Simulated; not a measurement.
Level of theory: DFT PBE, scalar-relativistic, plane waves, PAW. Each cell gets a short relaxation within its symmetry: 420 eV, a coarse mesh through Γ, smearing of 0.2 eV, at most 16 steps to 0.08 eV/Å and 0.8 GPa. No spin polarisation. Energies are free energies per atom, good to about 0.1 eV/atom between metallic cells, end volumes are rough, and groups of ends are read at 0.1 Å.

Two unrelaxed guesses for NbAl4F3:

A.

```
Al Nb F
1.0
     1.55000    0.89489   13.00000
    -1.55000    0.89489   13.00000
     0.00000   -1.78979   13.00000
Al Nb F
4 1 3
Direct
  0.13160 0.13160 0.13160
  0.86840 0.86840 0.86840
  0.39480 0.39480 0.39480
  0.60520 0.60520 0.60520
  0.00000 0.00000 0.00000
  0.76340 0.76340 0.76340
  0.23660 0.23660 0.23660
  0.50000 0.50000 0.50000
```

B.

```
Al Nb F
1.0
     2.26361   -2.97337    0.00000
     2.26361    2.97337    0.00000
     0.00000    0.00000    9.50500
Al Nb F
4 1 3
Direct
  0.27853 0.27853 0.79659
  0.72147 0.72147 0.79659
  0.72147 0.72147 0.20341
  0.27853 0.27853 0.20341
  0.50000 0.50000 0.00000
  0.00000 0.00000 0.75980
  0.00000 0.00000 0.24020
  0.50000 0.50000 0.50000
```

Question: Which is lower as given, and which after relaxing?

Answer: As given, A is lower by 3.03 eV/atom. Relaxed, A is lower by 0.26 eV/atom, so the order holds. A goes from R-3m at 13.5 Å³/atom to R-3m at 15.8 Å³/atom and gains 0.69 eV/atom. B goes from Cmmm at 16.0 Å³/atom to Cmmm at 17.3 Å³/atom and gains 3.46 eV/atom. The closest pair in A goes from Al–F at 2.25 Å to Al–F at 2.10 Å. The closest pair in B goes from Al–F at 1.31 Å to Al–F at 1.81 Å. At the end: counting F atoms around Al and Nb (those within 1.25 times the shortest such distance or 1.15 times the sum of covalent radii, 1.27 where that leaves under three; a plus sign parts nearer from farther groups; the shortest distance is added where it exceeds 1.18 times the sum of covalent radii; a slash parts the counts of unlike sites), A has Nb 6+6 from 3.9 Å, Al 3/3 from 2.5 Å and B has Nb 10 from 4.2 Å, Al 1. The lowest end among all the guesses of this search lies 0.22 eV/atom under the better of the two.

Weakly bound directions are ill-defined at this level, which has no dispersion term (R-3m, Cmmm), and this can change margins and order among such cells.

Time and hardware: of two of the runs behind this (PBE cell relaxation; inputs of 8 atoms), the shorter took 85 s of wall time and the longer 2.4 min, on one thread of Arm Neoverse V1. Launch command: `dft run input.yaml --threads 1 --pin off --max-ram 2560MiB --backend cpu --events-out ev --progress --plain --runs-dir out`. The hosts were shared with other jobs. The program was a development build.
